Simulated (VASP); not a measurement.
# CaS in VASP: relaxation of the atoms with PBE+D3(BJ)

Aim: the relaxation of the atoms of CaS with PBE+D3(BJ).

All numbers are computed with VASP 6.6.1; they aren't measurements. Logs are shortened: lines on timing, memory, paths and dates and some standing lists are left out, and cuts for length are marked.

## (1) The slab as given

The cell holds a slab with vacuum, 12 atoms: a = 3.988 Å, b = 3.988 Å, c = 28.101 Å, α = 90.00°, β = 90.00°, γ = 90.00°.

The cell was built by a generator and needn't be a form met in nature.

## (2) Relaxation of the atoms, PBE+D3(BJ)

INCAR reads:

```
  ALGO = Fast
  DIPOL = 0.5 0.5 0.500
  EDIFF = 1E-6
  EDIFFG = -0.01
  ENCUT = 520
  GGA = PE
  IBRION = 2
  IDIPOL = 3
  ISIF = 2
  ISMEAR = 0
  IVDW = 12
  KPAR = 4
  LASPH = T
  LCHARG = F
  LDIPOL = T
  LREAL = F
  LWAVE = F
  NELM = 120
  NSW = 90
  PREC = Accurate
  SIGMA = 0.03
```

KPOINTS reads:

```
k-points
0
Gamma
  7 7 1
```

POSCAR reads:

```
CaS
1.0
    3.9884923500      0.0000000000      0.0000000000
    0.0000000000      3.9884923500      0.0000000000
    0.0000000000      0.0000000000     28.1014500000
Ca S
6 6
Direct
    0.0000000000      0.0000000000      0.2490974700
    0.5000000000      0.5000000000      0.3494584800
    0.0000000000      0.0000000000      0.4498194900
    0.5000000000      0.5000000000      0.5501805100
    0.0000000000      0.0000000000      0.6505415200
    0.5000000000      0.5000000000      0.7509025300
    0.5000000000      0.5000000000      0.2490974700
    0.0000000000      0.0000000000      0.3494584800
    0.5000000000      0.5000000000      0.4498194900
    0.0000000000      0.0000000000      0.5501805100
    0.5000000000      0.5000000000      0.6505415200
    0.0000000000      0.0000000000      0.7509025300
```

Potentials or basis: VASP PAW PBE potentials, release 64 (Ca_sv, S).

The run is started by

```
$ cat potpaw_PBE.64/Ca_sv/POTCAR potpaw_PBE.64/S/POTCAR > POTCAR
$ mpirun -np 4 vasp_std > vasp.out
```

OUTCAR:

```text
EDIFF = 1E-6
   EDIFFG = -0.01
   ENCUT = 520
   GGA = PE
   IBRION = 2
   ISIF = 2
   ISMEAR = 0
   IVDW = 12
   LASPH = T
   LREAL = F
   NELM = 120
   NSW = 90
   PREC = Accurate
 IVDW          = 12

 ion  position               nearest neighbor table
   1  0.000  0.000  0.249-   8 2.82   7 2.82   7 2.82   7 2.82   7 2.82
   2  0.500  0.500  0.349-   7 2.82   9 2.82   8 2.82   8 2.82   8 2.82   8 2.82
   3  0.000  0.000  0.450-   8 2.82   9 2.82   9 2.82   9 2.82   9 2.82  10 2.82
   4  0.500  0.500  0.550-  11 2.82  10 2.82  10 2.82  10 2.82  10 2.82   9 2.82
   5  0.000  0.000  0.651-  10 2.82  12 2.82  11 2.82  11 2.82  11 2.82  11 2.82
   6  0.500  0.500  0.751-  11 2.82  12 2.82  12 2.82  12 2.82  12 2.82
   7  0.500  0.500  0.249-   2 2.82   1 2.82   1 2.82   1 2.82   1 2.82
   8  0.000  0.000  0.349-   1 2.82   3 2.82   2 2.82   2 2.82   2 2.82   2 2.82
   9  0.500  0.500  0.450-   2 2.82   3 2.82   3 2.82   3 2.82   3 2.82   4 2.82
  10  0.000  0.000  0.550-   5 2.82   4 2.82   4 2.82   4 2.82   4 2.82   3 2.82
  11  0.500  0.500  0.651-   4 2.82   6 2.82   5 2.82   5 2.82   5 2.82   5 2.82
  12  0.000  0.000  0.751-   5 2.82   6 2.82   6 2.82   6 2.82   6 2.82

  LATTYP: Found a simple tetragonal cell.
 ALAT       =     3.9884923500
 C/A-ratio  =     7.0456321673

  Lattice vectors:

 A1 = (   3.9884923500,   0.0000000000,   0.0000000000)
 A2 = (   0.0000000000,   3.9884923500,   0.0000000000)
 A3 = (   0.0000000000,   0.0000000000,  28.1014500000)

Analysis of symmetry for initial positions (statically):
=====================================================================
 Subroutine PRICEL returns:
 Original cell was already a primitive cell.

 Routine SETGRP: Setting up the symmetry group for a
 simple tetragonal supercell.

 Subroutine GETGRP returns: Found 16 space group operations
 (whereof  8 operations were pure point group operations)
 out of a pool of 16 trial point group operations.

The static configuration has the point symmetry C_4v.
 The point group associated with its full space group is D_4h.

Analysis of symmetry for dynamics (positions and initial velocities):
=====================================================================
 Subroutine PRICEL returns:
 Original cell was already a primitive cell.

 Routine SETGRP: Setting up the symmetry group for a
 simple tetragonal supercell.

 Subroutine GETGRP returns: Found 16 space group operations
 (whereof  8 operations were pure point group operations)
 out of a pool of 16 trial point group operations.

The dynamic configuration has the point symmetry C_4v.
 The point group associated with its full space group is D_4h.

 Subroutine INISYM returns: Found 16 space group operations
 (whereof  8 operations are pure point group operations),
 and found     1 'primitive' translations

----------------------------------------------------------------------------------------

                                     Primitive cell

  volume of cell :     447.0399

  direct lattice vectors                    reciprocal lattice vectors
     3.988492350  0.000000000  0.000000000     0.250721303  0.000000000  0.000000000
     0.000000000  3.988492350  0.000000000     0.000000000  0.250721303  0.000000000
     0.000000000  0.000000000 28.101450000     0.000000000  0.000000000  0.035585352

  length of vectors
     3.988492350  3.988492350 28.101450000     0.250721303  0.250721303  0.035585352

  position of ions in fractional coordinates (direct lattice)
     0.000000000  0.000000000  0.249097470
     0.500000000  0.500000000  0.349458480
     0.000000000  0.000000000  0.449819490
     0.500000000  0.500000000  0.550180510
     0.000000000  0.000000000  0.650541520
     0.500000000  0.500000000  0.750902530
     0.500000000  0.500000000  0.249097470
     0.000000000  0.000000000  0.349458480
     0.500000000  0.500000000  0.449819490
     0.000000000  0.000000000  0.550180510
     0.500000000  0.500000000  0.650541520
     0.000000000  0.000000000  0.750902530

  ion indices of the primitive-cell ions
   primitive index   ion index
                 1           1
                 2           2
                 3           3
                 4           4
                 5           5
                 6           6
                 7           7
                 8           8
                 9           9
                10          10
                11          11
                12          12

----------------------------------------------------------------------------------------

 KPOINTS: k-points

Automatic generation of k-mesh.
 Grid dimensions read from file:
 generate k-points for:    7    7    1

 Generating k-lattice:

  Cartesian coordinates                     Fractional coordinates (reciprocal lattice)
     0.035817329  0.000000000  0.000000000     0.142857143  0.000000000  0.000000000
     0.000000000  0.035817329  0.000000000     0.000000000  0.142857143  0.000000000
     0.000000000  0.000000000  0.035585352     0.000000000  0.000000000  1.000000000

  Length of vectors
     0.035817329  0.035817329  0.035585352

  Shift w.r.t. Gamma in fractional coordinates (k-lattice)
     0.000000000  0.000000000  0.000000000

 Subroutine IBZKPT returns following result:
 ===========================================

 Found     10 irreducible k-points:

 Following reciprocal coordinates:
            Coordinates               Weight
  0.000000  0.000000  0.000000      1.000000
  0.142857  0.000000  0.000000      4.000000
  0.285714  0.000000  0.000000      4.000000
  0.428571  0.000000  0.000000      4.000000
  0.142857  0.142857  0.000000      4.000000
  0.285714  0.142857  0.000000      8.000000
  0.428571  0.142857  0.000000      8.000000
  0.285714  0.285714  0.000000      4.000000
  0.428571  0.285714  0.000000      8.000000
  0.428571  0.428571  0.000000      4.000000
   k-points           NKPTS =     10   k-points in BZ     NKDIM =     10   number of bands    NBANDS=     57
   number of dos      NEDOS =    301   number of ions     NIONS =     12
   total plane-waves  NPLWV = 189000
   dimension x,y,z NGX =    30 NGY =   30 NGZ =  210
   dimension x,y,z NGXF=    60 NGYF=   60 NGZF=  420
   ions per type =               6   6
   NGX,Y,Z   is equivalent  to a cutoff of  12.50, 12.50, 12.42 a.u.
   NGXF,Y,Z  is equivalent  to a cutoff of  25.01, 25.01, 24.85 a.u.
 SYSTEM =  unknown system
   PREC   = accura    normal or accurate (medium, high low for compatibility)
   ISTART =      0    job   : 0-new  1-cont  2-samecut
   ICHARG =      2    charge: 1-file 2-atom 10-const
   ISPIN  =      1    spin polarized calculation?
   LNONCOLLINEAR =      F non collinear calculations
   LSORBIT =      F    spin-orbit coupling
   LASPH  =      T    aspherical Exc in radial PAW
   ENCUT  =  520.0 eV  38.22 Ry    6.18 a.u.   7.42  7.42 52.25*2*pi/ulx,y,z
   NELM   =    120;   NELMIN=  2; NELMDL= -5     # of ELM steps
   EDIFF  = 0.1E-05   stopping-criterion for ELM
   LREAL  =      F    real-space projection
   EDIFFG = -.1E-01   stopping-criterion for IOM
   NSW    =     90    number of steps for IOM
   IBRION =      2    ionic relax: 0-MD 1-quasi-New 2-CG
   NFREE  =      1    steps in history (QN), initial steepest desc. (CG)
   ISIF   =      2    stress and relaxation
   ISYM   =      2    0-nonsym 1-usesym 2-fastsym
   POTIM  = 0.5000    time-step for ionic-motion
   TEBEG  =    0.0;   TEEND  =   0.0 temperature during run
   PSTRESS=    0.0 pullay stress
   NELECT =      96.0000    total number of electrons
   NUPDOWN=      -1.0000    fix difference up-down
   EMIN   =  10.00;   EMAX   =-10.00  energy-range for DOS
   EFERMI =   0.00;   METHOD = LEGACY
   ISMEAR =     0;   SIGMA  =   0.03  broadening in eV -4-tet -1-fermi 0-gaus
   EFERMI_NEDOS =   21; number of points for ismear=-14 and -15
   IALGO  =     68    algorithm
   IMIX   =      4    mixing-type and parameters
     AMIX     =   0.40;   BMIX     =  1.00
     AMIX_MAG =   1.60;   BMIX_MAG =  1.00
  volume/ion in A,a.u.               =      37.25       251.40
  Fermi-wavevector in a.u.,A,eV,Ry     =   0.980355  1.852601 13.076491  0.961095
  Thomas-Fermi vector in A             =   2.111278
   LORBIT       =      0    0 simple, 1 ext, 2 COOP (PROOUT), +10 PAW based schemes
   GGA     = PE    functional components
   LHFCALC =     F    Hartree Fock is set to
   AEXX    =    0.0000 exact exchange contribution
   IVDW    =    12    specifies the selected vdW correction
   LEPSILON=     F    determine dielectric tensor
   LRPA    =     F    only Hartree local field effects (RPA)
 conjugate gradient relaxation of ions
 non-spin polarized calculation
 RMM-DIIS sequential band-by-band and
 Gauss-broadening in eV      SIGMA  =   0.03
  energy-cutoff  :      520.00
  volume of cell :      447.04
 maximum number of plane-waves:     12113
 NGX is ok and might be reduce to    30
   NGX = 15   NGY = 15   NGZ =105

--------------------------------------- Ionic step        1  -------------------------------------------

 number of electron      95.9999985 magnetization

 Free energy of the ion-electron system (eV)
  ---------------------------------------------------
  ext. energy  EPLUGINS =         0.00000000
  ---------------------------------------------------
  free energy    TOTEN  =       -61.27544019 eV

  energy without entropy =      -61.27544019  energy(sigma->0) =      -61.27544019

------------------------ aborting loop because EDIFF is reached ----------------------------------------

 Edisp (eV)   -3.58316

 E8    (eV) :    -1.6086

  FORCE on cell =-STRESS in cart. coord.  units (eV):
  Direction    XX          YY          ZZ          XY          YZ          ZX
  --------------------------------------------------------------------------------------
  -------------------------------------------------------------------------------------
  Total      -1.92219    -1.92219    -0.42482     0.00000    -0.00000     0.00000
  in kB      -6.88908    -6.88908    -1.52255     0.00000    -0.00000     0.00000
  external pressure =       -5.10 kB  Pullay stress =        0.00 kB
[... 281 lines left out ...]
  energy  without entropy=      -64.8941828532  energy(sigma->0) =      -64.89418285

--------------------------------------- Ionic step        7  -------------------------------------------

 number of electron      95.9999992 magnetization

 dipolmoment           0.000000      0.000000      0.000000 electrons x Angstroem

 Free energy of the ion-electron system (eV)
  ---------------------------------------------------
  ext. energy  EPLUGINS =         0.00000000
  ---------------------------------------------------
  free energy    TOTEN  =       -61.31078999 eV

  energy without entropy =      -61.31078999  energy(sigma->0) =      -61.31078999

 E-fermi :   0.0077     XC(G=0):  -6.1343

 val. band max:       -0.1519754952   @ k =   0.0000   0.0000   0.0000
 cond. band min:       2.2006527899   @ k =   0.0000   0.0000   0.0000
 fundamental gap:      2.3526282851
 Fermi energy:         0.0077299235

 k-point     1 :       0.0000    0.0000    0.0000
  band No.  band energies     occupation
      1     -39.5339      2.00000
      2     -39.5339      2.00000
      3     -39.2583      2.00000
      4     -39.2497      2.00000
      5     -39.2280      2.00000
      6     -39.2278      2.00000
[... 589 lines left out ...]
     56       5.0823      0.00000
     57       5.2780      0.00000

------------------------ aborting loop because EDIFF is reached ----------------------------------------

 vacuum level on the upper side and lower side of the slab       (xc-potential included)        -0.004        -0.004

 Edisp (eV)   -3.58354

 E8    (eV) :    -1.6091

  FORCE on cell =-STRESS in cart. coord.  units (eV):
  Direction    XX          YY          ZZ          XY          YZ          ZX
  --------------------------------------------------------------------------------------
  -------------------------------------------------------------------------------------
  Total      -1.79995    -1.79995    -0.15494     0.00000     0.00000    -0.00000
  in kB      -6.45098    -6.45098    -0.55531     0.00000     0.00000    -0.00000
  external pressure =       -4.49 kB  Pullay stress =        0.00 kB
[... 27 lines left out ...]
  FREE ENERGIE OF THE ION-ELECTRON SYSTEM (eV)
  ---------------------------------------------------
  free  energy   TOTEN  =       -64.8943348338 eV

  energy  without entropy=      -64.8943348338  energy(sigma->0) =      -64.89433483

 reached required accuracy - stopping structural energy minimisation

 vacuum level on the upper side and lower side of the slab         4.691         4.691
```

Wall time 17 min (4 MPI ranks of Intel Xeon Platinum 8259CL at 2.50GHz (Skylake/Cascade Lake), shared host); peak memory 0.62 GiB.

Results:

| Quantity | Value |
| --- | --- |
| Free energy | -64.8943 eV |
| Energy gained by relaxing | 3.0 meV/atom |
| Ionic steps | 7 |
| Largest force after relaxing | 0.005 eV/Å |
| Band gap on the k mesh | 2.35 eV, direct |
| Dispersion energy per atom | -0.299 eV |

Forces in eV/Å, atoms in the order of the input:
```
Ca   0.000  0.000  0.002
Ca   0.000  0.000  0.000
Ca   0.000  0.000  0.005
Ca   0.000  0.000 -0.005
Ca   0.000  0.000  0.000
Ca   0.000  0.000 -0.002
S    0.000  0.000  0.000
S    0.000  0.000 -0.005
S    0.000  0.000  0.003
S    0.000  0.000 -0.003
S    0.000  0.000  0.005
S    0.000  0.000  0.000
```

Step by step:
```
step  energy change (eV)  largest force (eV/Å)  pressure (GPa)
   1              0.0000                0.3761           -0.51
   2             -0.0190                0.2425           -0.48
   3             -0.0308                0.1449           -0.45
   4             -0.0344                0.0639           -0.45
   5             -0.0352                0.0447           -0.45
   6             -0.0356                0.0231           -0.45
   7             -0.0357                0.0045           -0.45
```

Final structure:
```xyz
12
Lattice="3.9885 0.0000 0.0000 0.0000 3.9885 0.0000 0.0000 0.0000 28.1014" Properties=species:S:1:pos:R:3 pbc="T T T"
Ca    0.0000    0.0000    7.0572
Ca    1.9942    1.9942    9.8008
Ca    0.0000    0.0000   12.6449
Ca    1.9942    1.9942   15.4566
Ca    0.0000    0.0000   18.3007
Ca    1.9942    1.9942   21.0442
S     1.9942    1.9942    6.9536
S     0.0000    0.0000    9.8276
S     1.9942    1.9942   12.6346
S     0.0000    0.0000   15.4669
S     1.9942    1.9942   18.2739
S     0.0000    0.0000   21.1479
```

Levels at points of the mesh, in eV from the valence-band top:
```tsv
k point	band 44	band 45	band 46	band 47	band 48	band 49	band 50	band 51	band 52	band 53
(0.00, 0.00, 0.00)	-0.25	-0.06	-0.06	0.00	0.00	2.35	2.55	2.88	3.31	3.54
```

A hybrid or GW would open this gap; PBE tends to underestimate it.
